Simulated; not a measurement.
# Notes on LaFeO3

```yaml
crystal:
  lattice:
    - [4.04200, 0.00000, 0.00000]
    - [0.00000, 4.04200, 0.00000]
    - [0.00000, 0.00000, 4.04200]
  atoms:
    - { symbol: Fe, position: [0.00000, 0.00000, 0.00000] }
    - { symbol: O, position: [0.50000, 0.00000, 0.00000] }
    - { symbol: O, position: [0.00000, 0.50000, 0.00000] }
    - { symbol: O, position: [0.00000, 0.00000, 0.50000] }
    - { symbol: La, position: [0.50000, 0.50000, 0.50000] }
```

The numbers come from plane-wave PAW DFT: PBE, with U_eff = 2.71 eV on Fe d (all-electron-ortho-atomic projectors), collinear spin, 420 eV, 6×6×6 Γ-centred k points, fermi-dirac occupations (width 0.1 eV). Nothing was relaxed.

Magnetic state (reached from a saved solution, and it need not be the lowest): Fe1 up.

Charges: Bader charges in e: La +2.11, Fe +1.78, O -1.30. In the mean La gives up most and O takes most.
Moments: Fe1 +4.12 μB of spin moment in Bader basins; net size 4.82 μB a cell.
Contacts: Fe–O at 2.02 Å: least valence density 0.57 e/Å³ and ELF 0.17 there. La–O at 2.86 Å: least valence density 0.17 e/Å³ and ELF 0.09 there. Both are smooth PAW fields, read partly inside the augmentation spheres.
Electronic structure: It is a metal, with about 0.71 states/eV a cell as the mean within 0.25 eV of the Fermi level, mostly Fe d (55 %) and O p (40 %).

Origin: a known structure type with other elements, at an estimated volume, so it need not be a known compound. Caveats: another magnetic order, which this cell may not hold, can open a gap.

Time and hardware: the run behind this (5 atoms in its input) needed 46 s of wall time on one thread (processor not recorded). The program was a development build.
